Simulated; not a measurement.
An As vacancy in zincblende AlAs, 63 atoms, charge −1

All numbers come from an electronic-structure code (PAW, plane waves, no spin–orbit coupling) at the single k point (¼, ¼, ¼) without its symmetry partners. The atoms were relaxed with PBEsol in a fixed cell; other functionals are single points on those atoms unless said otherwise. The valence top and gap of the host come from its small cell on a dense mesh, with the band extrema sought between the mesh points, lined up by the mean potential, PBEsol gap 1.34 eV, HSE06 gap 2.09 eV. The charge correction uses an assumed dielectric constant of 10.1.

Cell: a = 11.348 Å, b = 11.348 Å, c = 11.348 Å, α = 90.00°, β = 90.00°, γ = 90.00°.

Nearest atoms after relaxation, from the placed atom (for vacancies from the middle of the vacant sites): Al at 1.95 Å, Al at 2.08 Å, Al at 2.08 Å, Al at 2.15 Å.

Chemical potentials μ are those of reference phases of the elements at zero temperature by the same functional (the usual solids, diamond for C, grey Sn, and the molecules H2, N2, O2, F2, Cl2, Br2 and S8).

| functional | E(defect) − E(host) − Σ nμ + q·E_VBM (eV) | monopole (eV) | alignment (eV) | formation energy at E_F = VBM (eV) | moment (μB) | wall time, shared host |
| --- | --- | --- | --- | --- | --- | --- |
| PBEsol | 4.41 | 0.18 | 0.11 | 4.70 | 0 (no spin) | 53 s on NVIDIA H100 (relaxation) |
| HSE06 | 5.54 | 0.18 | 0.11 | 5.83 | 0 (no spin) | 54 s on NVIDIA H100 |

(1) How does the monopole term follow by hand for this cubic cell?

HSE06 one-electron levels near the gap (the ten most localised at most), from the host's valence top, not corrected for the charge's images:

```csv
level (eV),spin,filling,atoms sharing it,element of the atom with most weight
-0.28,both,2.00,43.6,spread
-0.25,both,2.00,41.8,spread
0.47,both,2.00,15.2,Al
2.05,both,0.00,15.3,Al
2.28,both,0.00,40.9,spread
2.33,both,0.00,15.0,Al
```

All elements are taken at their own reference at once; growth conditions shift these energies, within the limits that competing phases set.

One k point and a cell of this size can leave errors of several tenths of an eV in such numbers.

## Answers

(1) q²·α·e²/(4πε₀)/(2εL) with the Madelung constant α = 2.837 and e²/4πε₀ = 14.40 eV·Å: 1 × 2.837 × 14.40 / (2 × 10.1 × 11.348) = 0.18 eV.
